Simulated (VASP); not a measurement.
# W: spin susceptibility from a Zeeman field

W, Im-3m (no. 229), 1 atom in the cell. LDA, Zeeman field on the spins; PAW potentials W_sv (LDA set).

BEXT (eV): 0.005.

## Input

INCAR.step1:
```
  ALGO = Normal
  EDIFF = 1E-8
  ENCUT = 600
  GGA = CA
  ISMEAR = -5
  ISPIN = 2
  LASPH = True
  LCHARG = True
  LMAXMIX = 4
  LORBIT = 11
  LREAL = False
  LWAVE = False
  MAGMOM = 1*0
  NBANDS = 14
  NELM = 200
  PREC = Accurate
  SIGMA = 0.1
  VOSKOWN = 1
```

INCAR.step2, as INCAR.step1 but for:
```
- LCHARG = True
+ BEXT = -0.005
+ ICHARG = 11
+ LCHARG = False
```

INCAR.step3, as INCAR.step2 but for:
```
- BEXT = -0.005
+ BEXT = 0.005
```

INCAR.step4, as INCAR.step3 but for:
```
- BEXT = 0.005
- ICHARG = 11
+ BEXT = -0.005
+ ICHARG = 1
```

INCAR.step5, as INCAR.step4 but for:
```
- BEXT = -0.005
+ BEXT = 0.005
```

KPOINTS:
```
Automatic mesh
0
Gamma
  38 38 38
  0 0 0
```

POSCAR:
```
W
1.0
   -1.5823450000      1.5823450000      1.5823450000
    1.5823450000     -1.5823450000      1.5823450000
    1.5823450000      1.5823450000     -1.5823450000
W
1
Direct
    0.0000000000      0.0000000000      0.0000000000
```

Commands (each step's output is kept before the next begins):
```
cat potpaw_LDA.64/W_sv/POTCAR > POTCAR
cp INCAR.step1 INCAR
mpirun -np 4 vasp_std > vasp.out
cp INCAR.step2 INCAR
mpirun -np 4 vasp_std > vasp.out
cp INCAR.step3 INCAR
mpirun -np 4 vasp_std > vasp.out
cp INCAR.step4 INCAR
mpirun -np 4 vasp_std > vasp.out
cp INCAR.step5 INCAR
mpirun -np 4 vasp_std > vasp.out
```

## Result

- Spin response (muB per atom per eV): 0.50
- Stoner enhancement: 1.14
- Spin susceptibility (1e-6 emu per mole of atoms): 16

Spin moment in the field:

| BEXT (eV) | Density fixed (muB) | Density relaxed (muB) |
|---|---|---|
| -0.005 | 0.0022 | 0.0025 |
| 0.005 | -0.0022 | -0.0025 |

BEXT raises the spin-up levels and lowers the spin-down ones by its value.

Limits: Spin-orbit coupling isn't included.

VASP 6.6.1 took 657 s on 4 cores (Intel Xeon 6975P-C (Granite Rapids)), a shared host.
